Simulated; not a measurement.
input.yaml

```yaml
crystal:
  lattice:
    - [0.0, 2.3586990819, 2.3586990819]
    - [2.3586990819, 0.0, 2.3586990819]
    - [2.3586990819, 2.3586990819, 0.0]
  atoms:
    - { symbol: Co, position: [0.125, 0.125, 0.125], spin: -0.337 }
    - { symbol: Co, position: [0.875, 0.875, 0.875], spin: -0.337 }
hamiltonian:
  xc: pbesol
  pseudopotentials:
    kind: paw
    paw:
      Co: "pseudopotentials/Co.paw"
basis:
  ecutwfc: 420
  fft_grid_basis: typed
kpoints:
  mp_grid: { grid: [13, 13, 13], shift: [0, 0, 0] }
magnetization:
  spin_polarized: true
scf:
  occupations: { method: fermi_dirac, width: 0.05 }
  lower_state_search: "off"
output:
  stress: true
```

and its output:

```
Warning: the record states the generating functional pbe (its physics header spells it `PBE`), which answers neither for hamiltonian.xc's functional nor for the pbesol family's — results may be inconsistent (PPs are generated against a specific XC)
Engine: dft, x86_64-unknown-linux-gnu
Pseudopotentials: kind: paw
Pseudopotential: Co, paw, valence charge 17, recommended cutoff 420 eV (normal) 
Functional definition: PBEsol
  exchange = pbesol_x
  correlation = pbesol_c
Crystal: 2 atoms, lattice volume = 26.245 Å³
Basis set: ecut = 420 eV, 531 PW (Γ)
Bands: 22, of which v1, the nominal top of the filled ones, is band 17 counted from 1 (16 counted from 0)
Symmetry: 48 space group operations
Space group: Fd-3m (ITA 227), of the structure as read, at distance tolerance 3.0e-5 Å
Magnetic group: BNS 227.128 (UNI 1630), of the structure as read, at distance tolerance 3.0e-5 Å
k-points: 84 of 2197
Non-local potential: Co, projectors of the file, l = 0: 3, l = 1: 2, l = 2: 3, l = 3: 1
PAW form: soft (Blöchl's): semilocal exchange-correlation on the pseudo side does not see the compensation charge
PAW frozen core: Co, regenerated for the run's functional, and the local potential with it (the file was generated under x = pbe(κ = 0.804, μ = 0.2195149727645171), c = pbe(β = 0.06672455060314922))
PAW one-centre angular grid: Co, 590 points (default); XC on 64 Gauss nodes
Initial density: superposition of atomic densities (chi_scale 0.1, normalization cell)
Starting moments: Σ|m| = 0.674 μB on 2 of 2 sites
Initial wavefunctions: pseudopotential atomic-orbital guess
Functional: x = pbesol(κ = 0.804, μ = 0.12345679012345678), c = pbesol(β = 0.046)
iter 1 solved again at ethr=2.06e-3 eV; its pass at ethr=3.10e-3 eV (dr2=7.01e-1 eV) is discarded
SCF iter   1: F=—  HF=-10183.217085 eV  |F-HF|=—  |Δ(HF+E_count)|=         —  Δρ=2.60e-2 (↑2.60e-2 ↓2.37e-2)  dr2=7.04e-1  dr2_m=3.01e-3  M=-0.565 μB ∫|m|=0.565 μB  β_m=0.30  ethr=2.06e-3  ⟨swp⟩=1.0  Hψ=19492  notcnv=0
spin=Collinear: Kerker preconditioning applied to the charge; magnetization (m = ρ↑ − ρ↓) channel mixes plain (no charge-response kernel on spin).
SCF iter   2: F=—  HF=-10183.143717 eV  |F-HF|=—  |Δ(HF+E_count)|=   7.34e-2  Δρ=1.96e-2 (↑1.96e-2 ↓1.75e-2)  dr2=3.70e-1  dr2_m=2.20e-3  M=-0.543 μB ∫|m|=0.544 μB  β_m=0.30  ethr=2.06e-3  ⟨swp⟩=2.0  Hψ=4331  notcnv=0
SCF iter   3: F=—  HF=-10183.050582 eV  |F-HF|=—  |Δ(HF+E_count)|=   9.31e-2  Δρ=9.36e-3 (↑9.36e-3 ↓8.44e-3)  dr2=8.59e-2  dr2_m=2.31e-3  M=-0.521 μB ∫|m|=0.523 μB  β_m=0.30  ethr=1.09e-3  ⟨swp⟩=2.0  Hψ=4803  notcnv=0
SCF iter   4: F=—  HF=-10183.009240 eV  |F-HF|=—  |Δ(HF+E_count)|=   4.13e-2  Δρ=4.87e-3 (↑4.31e-3 ↓4.87e-3)  dr2=5.70e-3  dr2_m=2.50e-3  M=-0.501 μB ∫|m|=0.506 μB  β_m=0.30  ethr=2.53e-4  ⟨swp⟩=2.6  Hψ=6670  notcnv=0
SCF iter   5: F=—  HF=-10183.015616 eV  |F-HF|=—  |Δ(HF+E_count)|=   6.38e-3  Δρ=5.10e-3 (↑2.55e-3 ↓5.10e-3)  dr2=2.83e-3  dr2_m=2.49e-3  M=-0.485 μB ∫|m|=0.492 μB  β_m=0.30  ethr=1.68e-5  ⟨swp⟩=2.0  Hψ=7474  notcnv=0
...
SCF iter  22: F=—  HF=-10183.021130 eV  |F-HF|=—  |Δ(HF+E_count)|=   1.29e-5  Δρ=1.44e-4 (↑4.22e-5 ↓1.44e-4)  dr2=2.99e-6  dr2_m=1.18e-6  M=-0.114 μB ∫|m|=0.116 μB  β_m=0.82  ethr=8.34e-10  ⟨swp⟩=3.4  Hψ=9561  notcnv=0
SCF iter  23: F=—  HF=-10183.021130 eV  |F-HF|=—  |Δ(HF+E_count)|=   5.25e-7  Δρ=6.57e-5 (↑6.30e-5 ↓6.57e-5)  dr2=2.30e-8  dr2_m=9.84e-7  M=-0.111 μB ∫|m|=0.113 μB  β_m=0.91  ethr=2.94e-10  ⟨swp⟩=2.9  Hψ=15236  notcnv=0
SCF iter  24: F=—  HF=-10183.021136 eV  |F-HF|=—  |Δ(HF+E_count)|=   6.00e-6  Δρ=4.11e-5 (↑4.11e-5 ↓4.10e-5)  dr2=3.04e-9  dr2_m=4.02e-7  M=-0.084 μB ∫|m|=0.085 μB  β_m=0.88  ethr=6.76e-11  ⟨swp⟩=5.9  Hψ=16004  notcnv=0
SCF iter  25: F=—  HF=-10183.021138 eV  |F-HF|=—  |Δ(HF+E_count)|=   2.06e-6  Δρ=4.43e-5 (↑4.43e-5 ↓1.95e-5)  dr2=1.11e-7  dr2_m=2.38e-7  M=-0.071 μB ∫|m|=0.072 μB  β_m=0.94  ethr=8.95e-12  ⟨swp⟩=5.0  Hψ=14909  notcnv=0
SCF iter  26: F=—  HF=-10183.021140 eV  |F-HF|=—  |Δ(HF+E_count)|=   1.78e-6  Δρ=2.80e-5 (↑2.80e-5 ↓1.63e-5)  dr2=2.85e-8  dr2_m=1.16e-7  M=-0.054 μB ∫|m|=0.055 μB  β_m=0.38  ethr=8.95e-12  ⟨swp⟩=1.5  Hψ=16437  notcnv=0
iter 27 did not close the SCF: its close was put off for a magnetic moment that had not settled (scf_convergence_deferred on its scf_iter line)
SCF iter  27: F=-10183.021141 eV  HF=-10183.021141 eV  |F-HF|=1.72e-9  |Δ(HF+E_count)|=   9.49e-7  Δρ=1.96e-5 (↑1.96e-5 ↓1.33e-5)  dr2=1.31e-8  dr2_m=6.22e-8  M=-0.042 μB ∫|m|=0.042 μB  β_m=0.56  ethr=8.95e-12  ⟨swp⟩=5.0  Hψ=14874  notcnv=0
iter 28 did not close the SCF: its close was put off for a magnetic moment that had not settled (scf_convergence_deferred on its scf_iter line)
SCF iter  28: F=-10183.021142 eV  HF=-10183.021142 eV  |F-HF|=2.42e-9  |Δ(HF+E_count)|=   8.84e-7  Δρ=1.18e-5 (↑1.18e-5 ↓8.13e-6)  dr2=5.58e-9  dr2_m=2.21e-8  M=-0.024 μB ∫|m|=0.024 μB  β_m=0.98  ethr=8.95e-12  ⟨swp⟩=1.6  Hψ=16377  notcnv=0
iter 29 did not close the SCF: its close was put off for a magnetic moment that had not settled (scf_convergence_deferred on its scf_iter line)
SCF iter  29: F=-10183.021142 eV  HF=-10183.021142 eV  |F-HF|=2.02e-10  |Δ(HF+E_count)|=   4.03e-7  Δρ=1.83e-6 (↑1.61e-6 ↓1.83e-6)  dr2=1.17e-9  dr2_m=3.72e-10  M=-0.001 μB ∫|m|=0.001 μB  β_m=0.99  ethr=8.95e-12  ⟨swp⟩=1.9  Hψ=16934  notcnv=0
iter 30 did not close the SCF: its close was put off for a magnetic moment that had not settled (scf_convergence_deferred on its scf_iter line)
SCF iter  30: F=-10183.021142 eV  HF=-10183.021142 eV  |F-HF|=3.47e-10  |Δ(HF+E_count)|=  8.51e-10  Δρ=1.12e-6 (↑3.27e-7 ↓1.12e-6)  dr2=3.60e-10  dr2_m=8.63e-11  M=0.002 μB ∫|m|=0.002 μB  β_m=0.99  ethr=3.44e-12  ⟨swp⟩=1.1  Hψ=15014  notcnv=0
SCF iter  31: F=-10183.021142 eV  HF=-10183.021142 eV  |F-HF|=8.95e-10  |Δ(HF+E_count)|=   1.55e-9  Δρ=1.73e-6 (↑1.73e-6 ↓1.03e-6)  dr2=9.70e-10  dr2_m=3.20e-11  M=0.001 μB ∫|m|=0.001 μB  ethr=1.06e-12  ⟨swp⟩=1.2  Hψ=12647  notcnv=0
SCF 1 converged in 31 iterations: F = -10183.021142 eV  dr2 = 9.70e-10
SCF converged after 31 iterations
Magnetization: 0.0010 μB (17.0005 up, 16.9995 down)
Absolute magnetization: 0.0010 μB (∫|ρ↑−ρ↓|, with the PAW one-centre terms)
Spin contamination: 0.0000 ħ² per cell (⟨S²⟩ above its minimum at these occupations)
Per-site moments (μB) at R_I (Å): [(0.000488999947992433, 0.8426109964834781), (0.0004889999479924999, 0.8426109964834781)]
Free energy (F): -10183.021142 eV
Harris-Foulkes:  -10183.021142 eV  (|F-HF|=8.95e-10)
Internal energy: -10182.990035 eV  (E = F + TS)
E sigma→0 (E₀):  -10183.005589 eV
Entropy (-TS):   -0.031107 eV (-15.554 meV/atom)
Fermi energy:    14.630292 eV
--- Per-component energies (eV) ---
  E_band       = -635.904773
  E_kinetic    = 918.884443
  E_local      = -6886.145432  (includes V_loc(G=0)·N_el)
  E_nonlocal   = 918.322052
  E_hartree    = 2907.066446
  E_xc         = -315.740416
  E_vxc        = -409.387761  (∫ρ·V_xc dr)
  E_paw        = -2973.739092  (= ΣΔE_a)
  E_vpaw       = -991.714337  (= ΣTr[D̂ρ^β])
  E_aug_tail   = 0.000123  (compensation charges beyond the density's cutoff)
  E_ewald      = -4752.014998
  E_core_change = 0.376838  (= ΣΔE_core)
  E_smearing   = -0.031107  (= −TS)
  E_closure    = -0.000000  (closes the sum)
  Σ components = -10183.021142   (vs F -10183.021142, Δ=0.00e0)
--- Stress (GPa, compression-positive) ---
       14.451045       0.000000       0.000000
        0.000000      14.451045      -0.000000
        0.000000       0.000000      14.451045
  P = ⅓ Tr σ = 14.4510 GPa (144.510 kbar)
```

The PBEsol equation of state behind this (2 atoms in its input) needed 14 s (wall time) on 2 threads (processor not recorded). The program was a development build.
